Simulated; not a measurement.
## 4 guesses for Tb₂Cl₃ and where they end

Computed with DFT PBE, scalar-relativistic, plane waves, PAW, and for the lanthanide a 4f-in-core norm-conserving potential. All cells share a 690 eV cutoff and Γ-centred k meshes spaced at most about 0.3 Å⁻¹ (about 0.25 or finer for metals, 2π included). No spin polarisation in the final relaxations.

Each guess was relaxed in cell and atoms at zero pressure, within the symmetry of its start. Temperature and zero-point effects are left out. Coordination counts Cl atoms around Tb (those within 1.25 times the shortest such distance or 1.15 times the sum of covalent radii, 1.27 where that leaves under three; the shortest distance is added where it exceeds 1.18 times the sum of covalent radii; a slash parts the counts of unlike sites).

| guess | made from | start group | V start (Å³/atom) | end group | V end (Å³/atom) | coordination at the end | gap on mesh (eV) | E over the lowest end (meV/atom) |
| --- | --- | --- | --- | --- | --- | --- | --- | --- |
| 1 | random cell | P4mm | 27.9 | P4mm | 27.0 | Tb 4 | 0 | 377 |
| 2 | Br2Cl3 type | R-3m | 36.9 | ? | ? | ? | ? | ? |
| 3 | random cell | Pm-3m | 33.1 | Pm-3m | 30.3 | Tb 6/12 from 3.8 Å | 0 | 595 |
| 4 | Mg2C3 type | C2/m | 22.4 | I4/mmm | 23.5 | Tb 6 | 0 | 0 |

Guess 2 as it starts:

```xyz
5
Lattice="4.0590 2.3435 3.2337 -4.0590 2.3435 3.2337 0.0000 -4.6869 3.2337" Properties=species:S:1:pos:R:3 pbc="T T T"
Tb    0.0000    0.0000    7.9429
Tb    0.0000    0.0000    1.7583
Cl   -2.0295    1.1717    1.6169
Cl    0.0000   -2.3435    1.6169
Cl    2.0295    1.1717    1.6169
```

Question: Predict the end of this guess and its energy over the lowest end.

Answer: It ends in space group R-3m (No. 166), with a = 8.923 Å, c = 12.927 Å, 59.4 Å³/atom and no gap. It lies 0.33 eV/atom over the lowest end, above guess 4 and below guess 1. Counting Cl atoms around Tb, this end has Tb 3 and the lowest (guess 4) has Tb 6.

```yaml
crystal:
  lattice:
    - [4.46142, 2.57580, 4.30896]
    - [-4.46142, 2.57580, 4.30896]
    - [0.00000, -5.15161, 4.30896]
  atoms:
    - { symbol: Tb, position: [0.87201, 0.87201, 0.87201] }
    - { symbol: Tb, position: [0.12799, 0.12799, 0.12799] }
    - { symbol: Cl, position: [0.00000, 0.50000, 0.00000] }
    - { symbol: Cl, position: [0.00000, 0.00000, 0.50000] }
    - { symbol: Cl, position: [0.50000, 0.00000, 0.00000] }
```

Formation energies are uncorrected and refer to the elements' standard structures at the same level (Cl₂ as a molecule).

Question: Is the lowest end bound against the elements?

Answer: Yes: its formation energy is −1.66 eV/atom. It lies below the elements, which doesn't yet make it stable against other compounds or structures.

In I4/mmm, R-3m, P4mm, Pm-3m an odd number of valence electrons (the lanthanide is held trivalent, its 4f shell in the core) allows no gap without spin; another valence of the lanthanide, a larger cell or a magnetic state could open one. A magnetic state wasn't ruled out in cells without spin, among them R-3m, Pm-3m. Cells relaxed within their symmetry can be saddle points. A lower structure may well exist outside this small set. Some candidate types were left out of the draw beforehand, so a known form may be missing.

The lanthanide is trivalent by construction, without f bands, f moments or other valences. The reference runs of the other elements, and any phases without the lanthanide, used 420 eV, which shifts energies against them by under 10 meV/atom. The lanthanide's reference is the lowest of its hcp, dhcp and fcc cells.

Timing: 4 of the runs behind this (PBE cell relaxation; inputs of 5 atoms) needed 70 s to 11 min of wall time each, on one thread of Intel Xeon at 2.7 GHz. Launch command: `dft run input.yaml --threads 1 --pin off --max-ram 2560MiB --backend cpu --events-out ev --progress --plain --runs-dir out`. The hosts were shared, so the times are rough. The program was a development build.
